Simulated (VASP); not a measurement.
A run of VASP 6.6.1:

File INCAR:

```
ALGO = Normal
EDIFF = 1E-6
EDIFFG = -0.01
ENCUT = 600
GGA = RP
IBRION = 2
ISIF = 3
ISMEAR = -1
ISPIN = 2
IVDW = 11
LASPH = True
LCHARG = False
LMAXMIX = 6
LORBIT = 11
LREAL = False
LWAVE = False
MAGMOM = 2 0
NELM = 100
NSW = 40
PREC = Accurate
SIGMA = 0.05
```

KPOINTS

```
k-points
0
Gamma
  6 6 6
```

File POSCAR:

```
PrS
1.0
    3.4034008100      0.0000000000      0.0000000000
    0.0000000000      3.4034008100      0.0000000000
    0.0000000000      0.0000000000      3.4034008100
Pr S
1 1
Direct
    0.0000000000      0.0000000000      0.0000000000
    0.5000000000      0.5000000000      0.5000000000
```

Potentials or basis: VASP PAW PBE potentials, release 64 (Pr, S).

Run with:

```console
$ cat potpaw_PBE.64/Pr/POTCAR potpaw_PBE.64/S/POTCAR > POTCAR
$ mpirun -np 1 vasp_std > vasp.out
```

Hardware: 1 thread of Intel(R) Xeon(R) Platinum 8375C CPU @ 2.90GHz (Ice Lake) (shared host).

Problem. How long does it take, and how much memory?

Solution. It took 4.4 min on 1 thread of Intel(R) Xeon(R) Platinum 8375C CPU @ 2.90GHz (Ice Lake) (shared host), peak memory 0.2 GiB. Counts: scf iterations 63, k points 20, ion steps 3.
